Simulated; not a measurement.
# MgZnO2 (ordered alloy on rocksalt lattice): Wannier functions and tight-binding models, part 3 of 4

Aim: build maximally localised Wannier functions for MgZnO2 (ordered alloy on rocksalt lattice) from several sets of trial orbitals, and check spreads and centres, and how well the models interpolate the bands. Plan: PBE, anion s p, 6×6×4; PBE, anion s p, 4×4×4; PBE, anion s p, 8×8×6; PBE, anion p, 6×6×4; PBE, metal d and anion p, 6×6×4; PBE, metal d, 6×6×4; r2SCAN, anion s p, 6×6×4; r2SCAN, metal d, 6×6×4; HSE06, anion s p, 6×6×4; HSE06, anion p, 6×6×4 (level, trial orbitals, Wannier mesh).

Plane waves, PAW. Earlier steps stand in the parts before.

### Step 7. PBE, metal d, 6×6×4

Contents of input.yaml:

```yaml
crystal:
  lattice:
    - [2.9993138504, 0.0, 0.0]
    - [0.0, 2.9993138504, 0.0]
    - [0.0, 0.0, 4.2340485933]
  atoms:
    - { symbol: Mg, position: [0.0, 0.0, 0.0] }
    - { symbol: O, position: [0.0, 0.0, 0.5] }
    - { symbol: Zn, position: [0.5, 0.5, 0.5] }
    - { symbol: O, position: [0.5, 0.5, 0.0] }
kpoints:
  mp_grid: { grid: [6, 6, 6] }
  band_path:
    path:
      - [[0.0, 0.0, 0.0], [3.61137628448e-51, 0.5, 0.0], [0.5, 0.5, 0.0], [0.0, 0.0, 0.0], [0.0, 0.0, 0.5], [3.61137628448e-51, 0.5, 0.5], [0.5, 0.5, 0.5], [0.0, 0.0, 0.5]]
      - [[3.61137628448e-51, 0.5, 0.0], [3.61137628448e-51, 0.5, 0.5]]
      - [[0.5, 0.5, 0.0], [0.5, 0.5, 0.5]]
    npoints: 10
hamiltonian:
  xc: pbe
scf:
  occupations: { method: fixed }
  n_extra_bands: 6
output:
  forces: false
  stress: false
  eigenvalues: true
  wannier:
    kmesh: [6, 6, 4]
    projections: [{ species: Zn, l: d, shell: 3 }]
    minimise: true
    write_hr: true
    conv_tol: 1.0e-08
    max_iter: 3000
  write_density: true
  write_potential: true
  elf: true
  volumetric_format: npy
```

Started as:

```bash
$ dft run input.yaml --threads 4 --pin off --max-ram 3686MiB --backend cpu --events-out ev --progress --plain --runs-dir out
```

The log of the run, shortened:

```text
Warning: RAYON_NUM_THREADS=4 ignored (pool sized by the plan → 4); use --threads N
scf.n_extra_bands = 6 over 17 filled bands (N_el = 34.0): the run solves 23 bands
[...]
Pseudopotentials: kind: paw
Pseudopotential: Mg, paw, valence charge 10, recommended cutoff 420 eV (normal), Mg.paw
Pseudopotential: O, paw, valence charge 6, recommended cutoff 420 eV (normal), O.paw
Pseudopotential: Zn, paw, valence charge 12, recommended cutoff 420 eV (normal), Zn.paw
[...]
SCF converged after 6 iterations
Free energy (F): -6380.673921 eV
[...]
E sigma→0 (E₀):  -6380.673921 eV
Fermi energy:    9.819969 eV
[...]
--- Band table (eV; the first three rows and the last of 40) ---
[... band rows left out ...]
[...]
Wannier search: line search 1 of at most 3000: gauge-dependent spread (as the search counts it) 0.1680369 Å², largest recent change 1.1e-2 Å² and fall left 4.2e-6 Å² against conv_tol 1.0e-8 Å², 0 stops escaped
```

Run time: 1.4 s. Hardware: 4 threads of Arm Neoverse V2, shared host; peak memory 0.32 GiB.

wannier.win, as written (k points left out):

```
! dft wannier90 interface
! projections by site (counted from 0) and shell: 2 3D
! states of the run's bands (counted from 1): combinations of 7-17
! their least projectability: 0.7919
num_bands = 5
num_wann  = 5
num_iter  = 2000
conv_tol = 1e-8
conv_window = 5
guiding_centres = true
write_hr = true

begin unit_cell_cart
Ang
  2.9993138504  0.0  0.0
  0.0  2.9993138504  0.0
  0.0  0.0  4.2340485933
end unit_cell_cart

begin atoms_frac
Mg  0.0  0.0  0.0
O  0.0  0.0  0.5
Zn  0.5  0.5  0.5
O  0.5  0.5  0.0
end atoms_frac

mp_grid = 6 6 4
```

wannier.win names the bands that the functions span: combinations of 7-17 (counted from 1; 17 are filled). Combinations are drawn from entangled bands, so such a model needn't follow any one band.

The head of wannier.spreads.toml:

```toml
omega_i_ang2 = 6.840840656812592
omega_d_ang2 = 0.00000000000000000000000000031118471240199384
omega_od_ang2 = 0.1680306899578943
omega_total_ang2 = 7.008871346770486
least_projectability = 0.7918579708378312
b_vectors_match_mmn = true
n_iter = 7
converged = true
rejected_fitted_steps = 0
```

The functions (centres in Å, on-site energies from the top of the filled bands):

```tsv
n	x	y	z	spread (Å²)	on-site (eV)	nearest atoms	distance (Å)
1	1.500	1.500	2.117	1.558	-5.252	Zn3	0.00
2	1.500	1.500	2.117	1.039	-5.180	Zn3	0.00
3	1.500	1.500	2.117	1.039	-5.180	Zn3	0.00
4	1.500	1.500	2.117	1.498	-4.919	Zn3	0.00
5	1.500	1.500	2.117	1.875	-5.261	Zn3	0.00
```

The largest hoppings ⟨m, 0|H|n, R⟩, one of each Hermitian pair (signs follow the phases of the functions):

```tsv
m	n	R	distance (Å)	t (eV)
1	1	0 0 1	4.23	0.211
5	5	1 -1 0	4.24	0.174
5	5	1 1 0	4.24	0.174
2	2	1 0 0	3.00	0.157
3	3	0 1 0	3.00	0.157
4	4	0 1 0	3.00	-0.133
4	4	1 0 0	3.00	-0.133
1	5	1 1 0	4.24	-0.117
5	1	1 1 0	4.24	-0.117
1	5	1 -1 0	4.24	0.117
5	1	1 -1 0	4.24	0.117
1	4	0 1 0	3.00	-0.117
4	1	0 1 0	3.00	-0.117
1	4	1 0 0	3.00	0.117
```

Interpolated bands at the corners of the path, eV from the top of the filled bands:

```tsv
point	e1	e2	e3	e4	e5
Γ	-5.30	-4.79	-4.79	-4.73	-4.48
X	-5.85	-5.57	-5.15	-4.75	-4.54
M	-5.04	-5.04	-4.49	-4.49	-4.26
Γ	-5.30	-4.79	-4.79	-4.73	-4.48
Z	-5.62	-5.29	-4.95	-4.95	-4.73
R	-5.91	-5.85	-5.31	-4.90	-4.35
A	-5.69	-5.54	-5.54	-4.49	-4.26
Z	-5.62	-5.29	-4.95	-4.95	-4.73
X	-5.85	-5.57	-5.15	-4.75	-4.54
R	-5.91	-5.85	-5.31	-4.90	-4.35
M	-5.04	-5.04	-4.49	-4.49	-4.26
A	-5.69	-5.54	-5.54	-4.49	-4.26
```

Along the path each interpolated band stays within 0.40, 0.18, 0.44, 0.47, 0.61 eV of the nearest computed level, from the lowest band up.

### Step 8. r2SCAN, anion s p, 6×6×4

input.yaml, as its differences from that of step 7:

```diff
@@ -19,3 +19,3 @@
 hamiltonian:
-  xc: pbe
+  xc: r2scan
 scf:
@@ -29,3 +29,3 @@
     kmesh: [6, 6, 4]
-    projections: [{ species: Zn, l: d, shell: 3 }]
+    projections: [{ species: O, l: s, shell: 2 }, { species: O, l: p, shell: 2 }]
     minimise: true
@@ -34,5 +34 @@
     max_iter: 3000
-  write_density: true
-  write_potential: true
-  elf: true
-  volumetric_format: npy
```

Started as:

```bash
$ dft run input.yaml --threads 4 --pin off --max-ram 3686MiB --backend cpu --events-out ev --progress --plain --runs-dir out
```

The log of the run, shortened:

```text
Warning: RAYON_NUM_THREADS=4 ignored (pool sized by the plan → 4); use --threads N
scf.n_extra_bands = 6 over 17 filled bands (N_el = 34.0): the run solves 23 bands
[...]
Pseudopotentials: kind: paw
Pseudopotential: Mg, paw, valence charge 10, recommended cutoff 500 eV (meta_gga), Mg.paw
Pseudopotential: O, paw, valence charge 6, recommended cutoff 500 eV (meta_gga), O.paw
Pseudopotential: Zn, paw, valence charge 12, recommended cutoff 500 eV (meta_gga), Zn.paw
Functional definition: r2SCAN
[...]
Crystal: 4 atoms, lattice volume = 38.089 Å³
[...]
[... band rows left out ...]
[...]
Wannier search: line search 1 of at most 3000: gauge-dependent spread (as the search counts it) 1.7368418 Å², largest recent change 1.3e-1 Å² and fall left 1.7e-4 Å² against conv_tol 1.0e-8 Å², 0 stops escaped
Wannier search: line search 100 of at most 3000: gauge-dependent spread (as the search counts it) 1.0170395 Å², largest recent change 2.4e-7 Å² and fall left 4.0e-9 Å² against conv_tol 1.0e-8 Å², 2 stops escaped
WARN: <dir> 124 periodic images of 116 elements of H(R) lie 4.88e-4 to 1.95e-3 Å beyond their element's nearest image, near the 9.77e-4 Å window within which an element is shared among its images; whether they share it moves the interpolated H(k) by 1.9e-2 eV (Frobenius norm, root mean [...]
```

Wall time 3.2 s (4 threads of Arm Neoverse V2, shared host); peak memory 0.39 GiB.

wannier.win names the bands that the functions span: 5-6, combinations of 7-17 (counted from 1; 17 are filled). Combinations are drawn from entangled bands, so such a model needn't follow any one band.

The head of wannier.spreads.toml:

```toml
omega_i_ang2 = 9.924603758819302
omega_d_ang2 = 0.0017174733995863854
omega_od_ang2 = 1.015321573928326
omega_total_ang2 = 10.941642806147215
least_projectability = 0.7730029052789272
b_vectors_match_mmn = true
n_iter = 112
converged = true
rejected_fitted_steps = 0
```

The functions (centres in Å, on-site energies from the top of the filled bands):

```tsv
n	x	y	z	spread (Å²)	on-site (eV)	nearest atoms	distance (Å)
1	-0.122	0.122	2.413	1.210	-7.560	O2	0.34
2	1.826	1.575	0.083	0.998	-7.211	O4	0.34
3	-0.123	0.123	1.822	1.212	-7.562	O2	0.34
4	0.291	0.036	2.117	1.872	-6.052	O2	0.29
5	-0.036	-0.291	2.117	1.872	-6.053	O2	0.29
6	1.494	1.504	-0.276	1.772	-5.529	O4	0.28
7	1.408	1.178	0.084	0.999	-7.221	O4	0.35
8	1.272	1.741	0.096	1.007	-7.294	O4	0.35
```

Along the path each interpolated band stays within 0.01, 0.01, 0.42, 0.66, 0.36, 0.39, 0.19, 0.40 eV of the nearest computed level, from the lowest band up.

### Step 9. r2SCAN, metal d, 6×6×4

input.yaml, as its differences from that of step 8:

```diff
@@ -29,3 +29,3 @@
     kmesh: [6, 6, 4]
-    projections: [{ species: O, l: s, shell: 2 }, { species: O, l: p, shell: 2 }]
+    projections: [{ species: Zn, l: d, shell: 3 }]
     minimise: true
```

Started as:

```bash
$ dft run input.yaml --threads 4 --pin off --max-ram 3686MiB --backend cpu --events-out ev --progress --plain --runs-dir out
```

The log of the run, shortened:

```text
Warning: RAYON_NUM_THREADS=4 ignored (pool sized by the plan → 4); use --threads N
scf.n_extra_bands = 6 over 17 filled bands (N_el = 34.0): the run solves 23 bands
[...]
Pseudopotentials: kind: paw
Pseudopotential: Mg, paw, valence charge 10, recommended cutoff 500 eV (meta_gga), Mg.paw
Pseudopotential: O, paw, valence charge 6, recommended cutoff 500 eV (meta_gga), O.paw
Pseudopotential: Zn, paw, valence charge 12, recommended cutoff 500 eV (meta_gga), Zn.paw
[...]
SCF converged after 8 iterations
Free energy (F): -6393.073084 eV
[...]
E sigma→0 (E₀):  -6393.073084 eV
Fermi energy:    9.455308 eV
[...]
--- Band table (eV; the first three rows and the last of 40) ---
[... band rows left out ...]
[...]
Wannier search: line search 1 of at most 3000: gauge-dependent spread (as the search counts it) 0.1598520 Å², largest recent change 1.0e-2 Å² and fall left 3.5e-6 Å² against conv_tol 1.0e-8 Å², 0 stops escaped
```

Run time: 3.1 s. Hardware: 4 threads of Arm Neoverse V2, shared host; peak memory 0.4 GiB.

wannier.win names the bands that the functions span: combinations of 7-17 (counted from 1; 17 are filled). Combinations are drawn from entangled bands, so such a model needn't follow any one band.

The head of wannier.spreads.toml:

```toml
omega_i_ang2 = 6.707062560557905
omega_d_ang2 = 0.0000000000000000000000000004018992588369047
omega_od_ang2 = 0.15984706229653173
omega_total_ang2 = 6.866909622854436
least_projectability = 0.7896622350394533
b_vectors_match_mmn = true
n_iter = 7
converged = true
rejected_fitted_steps = 0
```

The functions (centres in Å, on-site energies from the top of the filled bands):

```tsv
n	x	y	z	spread (Å²)	on-site (eV)	nearest atoms	distance (Å)
1	1.500	1.500	2.117	1.519	-5.348	Zn3	0.00
2	1.500	1.500	2.117	1.032	-5.227	Zn3	0.00
3	1.500	1.500	2.117	1.032	-5.227	Zn3	0.00
4	1.500	1.500	2.117	1.461	-4.977	Zn3	0.00
5	1.500	1.500	2.117	1.824	-5.361	Zn3	0.00
```

Along the path each interpolated band stays within 0.46, 0.22, 0.50, 0.45, 0.70 eV of the nearest computed level, from the lowest band up.

### Step 10. HSE06, anion s p, 6×6×4

Contents of input.yaml:

```yaml
crystal:
  lattice:
    - [2.9993138504, 0.0, 0.0]
    - [0.0, 2.9993138504, 0.0]
    - [0.0, 0.0, 4.2340485933]
  atoms:
    - { symbol: Mg, position: [0.0, 0.0, 0.0] }
    - { symbol: O, position: [0.0, 0.0, 0.5] }
    - { symbol: Zn, position: [0.5, 0.5, 0.5] }
    - { symbol: O, position: [0.5, 0.5, 0.0] }
kpoints:
  mp_grid: { grid: [6, 6, 4] }
  band_path:
    path:
      - [0.0, 0.0, 0.0]
      - [0.0, 0.5, 0.0]
      - [0.5, 0.5, 0.0]
      - [0.0, 0.0, 0.5]
      - [0.0, 0.5, 0.5]
      - [0.5, 0.5, 0.5]
    npoints: 1
hamiltonian:
  xc: hse06
scf:
  occupations: { method: fixed }
  n_extra_bands: 6
output:
  forces: false
  stress: false
  eigenvalues: true
  wannier:
    kmesh: [6, 6, 4]
    projections: [{ species: O, l: s, shell: 2 }, { species: O, l: p, shell: 2 }]
    minimise: true
    write_hr: true
    conv_tol: 1.0e-08
    max_iter: 3000
  write_density: true
  write_potential: true
  elf: true
  volumetric_format: npy
```

Started as:

```bash
$ dft run input.yaml --threads 4 --pin off --max-ram 3686MiB --backend cpu --events-out ev --progress --plain --runs-dir out
```

The log of the run, shortened:

```text
Warning: RAYON_NUM_THREADS=4 ignored (pool sized by the plan → 4); use --threads N
scf.n_extra_bands = 6 over 17 filled bands (N_el = 34.0): the run solves 23 bands
[...]
Pseudopotentials: kind: paw
Pseudopotential: Mg, paw, valence charge 10, recommended cutoff 420 eV (normal), Mg.paw
Pseudopotential: O, paw, valence charge 6, recommended cutoff 420 eV (normal), O.paw
Pseudopotential: Zn, paw, valence charge 12, recommended cutoff 420 eV (normal), Zn.paw
Functional definition: HSE06
[...]
[... band rows left out ...]
[...]
Wannier search: line search 1 of at most 3000: gauge-dependent spread (as the search counts it) 1.6488581 Å², largest recent change 1.1e-1 Å² and fall left 1.4e-4 Å² against conv_tol 1.0e-8 Å², 0 stops escaped
Wannier search: line search 100 of at most 3000: gauge-dependent spread (as the search counts it) 0.9265551 Å², largest recent change 1.1e-7 Å² and fall left 3.5e-9 Å² against conv_tol 1.0e-8 Å², 2 stops escaped
WARN: <dir> 120 periodic images of 104 elements of H(R) lie 4.88e-4 to 1.95e-3 Å beyond their element's nearest image, near the 9.77e-4 Å window within which an element is shared among its images; whether they share it moves the interpolated H(k) by 1.3e-2 eV (Frobenius norm, root mean [...]
```

Wall time 90 s (4 threads of Arm Neoverse V2, shared host); peak memory 1.3 GiB.

wannier.win names the bands that the functions span: 5-6, combinations of 7-17 (counted from 1; 17 are filled). Combinations are drawn from entangled bands, so such a model needn't follow any one band.

The head of wannier.spreads.toml:

```toml
omega_i_ang2 = 8.403438097832577
omega_d_ang2 = 0.0013079348196350518
omega_od_ang2 = 0.9252342704820352
omega_total_ang2 = 9.329980303134247
least_projectability = 0.7370234276070747
b_vectors_match_mmn = true
n_iter = 128
converged = true
rejected_fitted_steps = 1
```

The functions (centres in Å, on-site energies from the top of the filled bands):

```tsv
n	x	y	z	spread (Å²)	on-site (eV)	nearest atoms	distance (Å)
1	-0.123	0.123	2.401	1.061	-7.415	O2	0.33
2	1.826	1.582	0.075	0.885	-7.434	O4	0.34
3	-0.122	0.122	1.832	1.060	-7.417	O2	0.33
4	0.291	0.040	2.117	1.473	-6.238	O2	0.29
5	-0.040	-0.290	2.117	1.473	-6.238	O2	0.29
6	1.496	1.503	-0.246	1.603	-4.915	O4	0.25
7	1.413	1.174	0.075	0.886	-7.436	O4	0.34
8	1.264	1.738	0.084	0.890	-7.524	O4	0.35
```

[end of part 3 of 4]
